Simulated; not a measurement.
# Energy, volume and coordination in GaSb2

The calculation used DFT PBE, scalar-relativistic, plane waves, PAW. Settings: cutoff 420 eV, Γ-centred meshes spaced at most about 0.3 Å⁻¹, and about 0.25 Å⁻¹ or finer for metals (2π included), Gaussian smearing. No spin polarisation.

Temperature and zero-point effects are left out. Rows are sorted by volume; energies count from the lowest form computed. Coordination counts Sb atoms around Ga (those within 1.25 times the shortest such distance or 1.15 times the sum of covalent radii; the shortest distance is added where it is long for a bond). The table shows 7 of 13 forms computed.

| row | form | source | atoms | coordination | V (Å³/atom) | gap on mesh (eV) | ΔE (meV/atom) |
| --- | --- | --- | --- | --- | --- | --- | --- |
| 1 | I4/mmm | invented | 3 | Ga 8 | 25.9 | 0 | 99 |
| 2 | P-3m1 | invented | 3 | Ga 6 | 26.3 | 0 | 0 |
| 3 | P6/mmm | invented | 3 | Ga 12 from 3.5 Å | 26.4 | 0 | 83 |
| 4 | P4/mmm | invented | 3 | Ga 8 from 3.3 Å | 26.7 | 0 | 61 |
| 5 | P6_3/mmc | invented | 6 | Ga 6 | 26.9 | 0 | 81 |
| 6 | C2/m | invented | 6 | Ga 4 | 28.3 | 0 | 55 |
| 7 | anti-cuprite type, Pn-3m | invented | 6 | Ga 4 | 35.5 | 0 | ? |

The cell of row 7:

```cif
data_structure
_symmetry_space_group_name_H-M 'P 1'
_symmetry_Int_Tables_number 1
_cell_length_a 5.9713
_cell_length_b 5.9713
_cell_length_c 5.9713
_cell_angle_alpha 90.000
_cell_angle_beta 90.000
_cell_angle_gamma 90.000
_cell_volume 212.91
loop_
_atom_site_label
_atom_site_type_symbol
_atom_site_fract_x
_atom_site_fract_y
_atom_site_fract_z
_atom_site_occupancy
Ga1 Ga 0.00000 0.00000 0.00000 1
Ga2 Ga 0.50000 0.50000 0.50000 1
Sb1 Sb 0.25000 0.25000 0.25000 1
Sb2 Sb 0.25000 0.75000 0.75000 1
Sb3 Sb 0.75000 0.75000 0.25000 1
Sb4 Sb 0.75000 0.25000 0.75000 1
```

Question: Estimate the missing energy, and say where the row ranks.

Answer: 0.67 eV/atom, which puts it above row 1, the highest in the table. Counting Sb atoms around Ga, row 7 has Ga 4 and the lowest form (row 2) has Ga 6.

An observed structure of this formula, if there is one, may be missing.

No dispersion correction is applied, so the spacing and binding between layers, chains or molecules are poorly described (I4/mmm), and this can change margins and order among such cells. These runs have no spin–orbit coupling, which can matter for Sb. Cells relaxed within their symmetry can be saddle points. Some structure types and database cells were kept out of the candidates from the start, so a known form may be missing.
